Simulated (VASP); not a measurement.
Here is a VASP 6.6.1 calculation.

INCAR

```
SYSTEM = Ag
PREC     = Accurate       ! precision mode
ENCUT    = 320            ! plane-wave cutoff, eV
EDIFF    = 1E-6           ! SCF threshold, eV
ISMEAR   = -1             ! smearing method
SIGMA    = 0.05           ! smearing width, eV
LREAL    = .FALSE.        ! projectors in reciprocal space
LASPH    = .TRUE.         ! aspherical terms in the spheres
NELM     = 60             ! most SCF steps
ALGO     = Normal         ! electronic algorithm
ISIF     = 2              ! what is computed and relaxed
LWAVE    = .FALSE.        ! write WAVECAR
LCHARG   = .FALSE.        ! write CHGCAR
GGA      = PS             ! functional
IBRION   = 2              ! ionic algorithm
NSW      = 60             ! ionic steps
EDIFFG   = -0.005         ! ionic threshold
```

Contents of KPOINTS:

```
regular mesh
0
G
  5 5 5
  0 0 0
```

Contents of POSCAR:

```
Ag
1.0
    8.1020000000      0.0000000000      0.0000000000
    0.0000000000      8.1020000000      0.0000000000
    0.0000000000      0.0000000000      8.1020000000
Ag
31
Direct
    0.0000000000      0.0000000000      0.5000000000
    0.0000000000      0.5000000000      0.0000000000
    0.0000000000      0.5000000000      0.5000000000
    0.5000000000      0.0000000000      0.0000000000
    0.5000000000      0.0000000000      0.5000000000
    0.5000000000      0.5000000000      0.0000000000
    0.5000000000      0.5000000000      0.5000000000
    0.0000000000      0.2500000000      0.2500000000
    0.0000000000      0.2500000000      0.7500000000
    0.0000000000      0.7500000000      0.2500000000
    0.0000000000      0.7500000000      0.7500000000
    0.5000000000      0.2500000000      0.2500000000
    0.5000000000      0.2500000000      0.7500000000
    0.5000000000      0.7500000000      0.2500000000
    0.5000000000      0.7500000000      0.7500000000
    0.2500000000      0.0000000000      0.2500000000
    0.2500000000      0.0000000000      0.7500000000
    0.2500000000      0.5000000000      0.2500000000
    0.2500000000      0.5000000000      0.7500000000
    0.7500000000      0.0000000000      0.2500000000
    0.7500000000      0.0000000000      0.7500000000
    0.7500000000      0.5000000000      0.2500000000
    0.7500000000      0.5000000000      0.7500000000
    0.2500000000      0.2500000000      0.0000000000
    0.2500000000      0.2500000000      0.5000000000
    0.2500000000      0.7500000000      0.0000000000
    0.2500000000      0.7500000000      0.5000000000
    0.7500000000      0.2500000000      0.0000000000
    0.7500000000      0.2500000000      0.5000000000
    0.7500000000      0.7500000000      0.0000000000
    0.7500000000      0.7500000000      0.5000000000
```

Potentials or basis: VASP PAW PBE potentials, release 64 (Ag).

Launch:

```bash
$ cat potpaw_PBE.64/Ag/POTCAR > POTCAR
$ mpirun -np 1 vasp_std > vasp.out
```

(1) Predict the energy gained by relaxing.

(2) Estimate the band gap on the k mesh.

Answers

(1) 1.3 meV/atom.

(2) none (metal or under the smearing width).

Cost: the PBEsol relaxation behind this (31 atoms in its input) took 30 min of wall time on one MPI rank of Intel Xeon 6975P-C (Granite Rapids). The host was shared with other jobs, which can slow a run.
